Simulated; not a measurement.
## Lattice vibrations of YScO3 at Γ

Method: DFT PBE, scalar-relativistic, plane waves, PAW. Settings: 420 eV plane-wave cutoff, Γ-centred 6×6×6 mesh, fixed occupations. No spin polarisation. Phonons by linear response, acoustic sum rule imposed.

Equilibrium structure at this level:
```
CELL_PARAMETERS angstrom
2.79303 1.61255 4.84179
-2.79303 1.61255 4.84179
0.00000 -3.22511 4.84179
ATOMIC_POSITIONS crystal
Y 0.13650 0.13650 0.13650
Y 0.63650 0.63650 0.63650
Sc 0.35470 0.35470 0.35470
Sc 0.85470 0.85470 0.85470
O 0.97716 0.56398 0.21766
O 0.71766 0.06398 0.47716
O 0.47716 0.71766 0.06398
O 0.56398 0.21766 0.97716
O 0.21766 0.97716 0.56398
O 0.06398 0.47716 0.71766
```

The cell was found from a structure generator's guess, not taken from experiment.

Optical modes at Γ (transverse, no macroscopic field):
```
frequency (cm⁻¹)  degeneracy  IR intensity of the level ((D/Å)²/amu)
             159           1                                    0.00
             188           2                                    0.02
             214           1                                   11.06
             230           2                                   10.43
             263           2                                   25.03
             278           1                                   42.98
             283           2                                   53.53
             308           2                                   19.54
             326           1                                    0.00
             344           1                                    0.00
             351           2                                   51.31
             390           1                                   13.57
             414           2                                    9.96
             445           2                                    8.25
             450           1                                    6.94
             482           2                                    0.26
             524           1                                    0.00
             619           1                                    0.00
```

All 27 optical modes at Γ are real: no displacement of atoms at fixed cell lowers the energy to second order. Strains and modes at other wave vectors aren't tested by this run.

```
Electronic dielectric constant ε∞ (principal values) : 4.30, 4.58, 4.58
Static dielectric constant ε0 (principal values)     : 19.3, 20.5, 20.5
Refractive index √ε∞, mean                           : 2.12
Kohn–Sham gap on the mesh                            : 4.61 eV
Cost                                                 : 25 min on 1 thread of AMD EPYC 7R43 64-Core Processor (Zen 3) (shared host), peak memory 1.9 GiB
```

Born effective charges (e):
| atom | Z*xx | Z*yy | Z*zz | mean |
| --- | --- | --- | --- | --- |
| Y (atom 1) | 4.00 | 4.00 | 3.52 | 3.84 |
| Sc (atom 3) | 4.03 | 4.03 | 3.67 | 3.91 |
| O (atom 5) | -2.82 | -2.53 | -2.40 | -2.58 |
